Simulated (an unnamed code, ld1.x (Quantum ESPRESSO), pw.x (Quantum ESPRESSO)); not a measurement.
tungsten (W): does the TM potential hold in the solid?

ld1.x (Quantum ESPRESSO) 7.5 input, shortened:

```
&input
   title='W', zed=74., rel=1, dft='PBE', iswitch=3,
   config='[Xe] 4f14 5d4 6s2 6p0'
 /
 &inputp
   pseudotype=2, tm=.true., lloc=1,
   nlcc=.false.
 /
3
6S  1  0   2.00   0.00  2.85  2.85  0.0
5D  3  2   4.00   0.00  1.50  1.50  0.0
6P  2  1   0.00   0.00  4.10  4.10  0.0
 &test
   configts(1)='5d4 6s2 6p0'
 /
```

Crystal test: fcc W in pw.x 7.5, no spin, 14³ k-points, Fermi–Dirac smearing 0.01 Ry, cutoffs 60/240 Ry. The lattice is a test structure that the element need not adopt, and mesh and smearing are coarse.

pw.x input:

```
&control
  calculation='scf', prefix='x', pseudo_dir='./', outdir='./tmp', tstress=.true., disk_io='none'
/
&system
  ibrav=0, nat=1, ntyp=1, ecutwfc=60, ecutrho=240, nbnd=10,
  occupations='smearing', smearing='fd', degauss=0.01
/
&electrons
  conv_thr=1e-09, mixing_beta=0.4, electron_maxstep=70
/
ATOMIC_SPECIES
W 1.0 W.UPF
CELL_PARAMETERS angstrom
  0.00000000 2.01972156 2.01972156
  2.01972156 0.00000000 2.01972156
  2.01972156 2.01972156 0.00000000
ATOMIC_POSITIONS crystal
W 0.0000 0.0000 0.0000
K_POINTS automatic
14 14 14 0 0 0
```

```bash
pw.x < W.scf.in > W.scf.out
```

Problem. How does the run end?

Solution. It converges; the pressure is 28.98 GPa against -0.06 GPa from all-electron LAPW. The largest radius (4.10 bohr) exceeds half the bond length (2.70 bohr), so the spheres overlap, which is one possible source of error among others. This is a poor potential for the solid. Atomic configuration tests: 1 of 7 tests not solved or not reliable. The logarithmic derivative shows an extra or strongly shifted pseudo pole above the reference energy (s near 1.41 Ry). The log shows:

```
     number of electrons       =         6.00
     number of Kohn-Sham states=           10
     kinetic-energy cutoff     =      60.0000  Ry
     charge density cutoff     =     240.0000  Ry
     scf convergence threshold =      1.0E-09
     Exchange-correlation= PBE
     number of k points=   104  Fermi-Dirac smearing, width (Ry)=  0.0100
     iteration #  1     ecut=    60.00 Ry     beta= 0.40
     total energy              =     -15.34340521 Ry
     estimated scf accuracy    <       0.01238103 Ry
     iteration #  2     ecut=    60.00 Ry     beta= 0.40
     total energy              =     -15.34314983 Ry
     estimated scf accuracy    <       0.00284131 Ry
     iteration #  3     ecut=    60.00 Ry     beta= 0.40
     total energy              =     -15.34350690 Ry
     estimated scf accuracy    <       0.00008944 Ry
     iteration #  4     ecut=    60.00 Ry     beta= 0.40
     total energy              =     -15.34352074 Ry
     estimated scf accuracy    <       0.00000153 Ry
     iteration #  5     ecut=    60.00 Ry     beta= 0.40
     total energy              =     -15.34352101 Ry
     estimated scf accuracy    <       0.00000052 Ry
     iteration #  6     ecut=    60.00 Ry     beta= 0.40
     total energy              =     -15.34352107 Ry
     estimated scf accuracy    <          7.3E-09 Ry
     iteration #  7     ecut=    60.00 Ry     beta= 0.40
     the Fermi energy is    14.7187 ev
!    total energy              =     -15.34352107 Ry
     estimated scf accuracy    <          1.9E-10 Ry
     smearing contrib. (-TS)   =      -0.00523593 Ry
     The total energy is F=E-TS. E is the sum of the following terms:
     one-electron contribution =      10.12602027 Ry
     hartree contribution      =       0.21717085 Ry
     xc contribution           =      -4.05885148 Ry
     ewald contribution        =     -21.62262478 Ry
     convergence has been achieved in   7 iterations
          total   stress  (Ry/bohr**3)                   (kbar)     P=      289.83
     Message from routine punch:
     Nothing written, as per user request (disk_io='none')
```

One of the runs behind this took 1.8 s on one thread of Arm Neoverse V1. The host was shared with other jobs, which can slow a run.
